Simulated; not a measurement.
Method: DFT PBE, scalar-relativistic, plane waves, PAW. Settings: cutoff 420 eV, Γ-centred meshes spaced at most about 0.3 Å⁻¹, and about 0.25 Å⁻¹ or finer for metals (2π included), Gaussian smearing. No spin polarisation.

These are static total energies at zero pressure.

**Question.** Order these relaxed structures of Te4O by energy, lowest first, with the energy over the lowest of them.
A. Space group Cmmm (No. 65), orthorhombic, a = 6.298 Å, b = 6.357 Å, c = 6.770 Å. Te has 1 O at 2.40 Å; O has 4 Te at 2.40 Å.
B. Space group I-43m (No. 217), cubic, a = 6.413 Å. Around Te lies 1 O at 2.38 Å; O has 4 Te at 2.38 Å.
C. Space group P-43m (No. 215), cubic, a = 4.982 Å. Te has 1 O at 2.37 Å; O is surrounded by 4 Te at 2.37 Å.

**Answer.** A (0 meV/atom), B (38 meV/atom), C (90 meV/atom). Counting Te atoms around O (those within 1.25 times the shortest such distance or 1.15 times the sum of covalent radii): A has O 4; B has O 4; C has O 4. All come from invented guesses. The lowest form computed isn't among them: it has space group P4/mmm (No. 123), 28.5 Å³/atom and lies 159 meV/atom below the best shown. Even the lowest of the cells shown lies +0.06 eV/atom against the elements.

Spin–orbit coupling, which can matter for Te, is left out. Cells relaxed within their symmetry can be saddle points. Some candidate types were left out of the draw beforehand, so a known form may be missing.
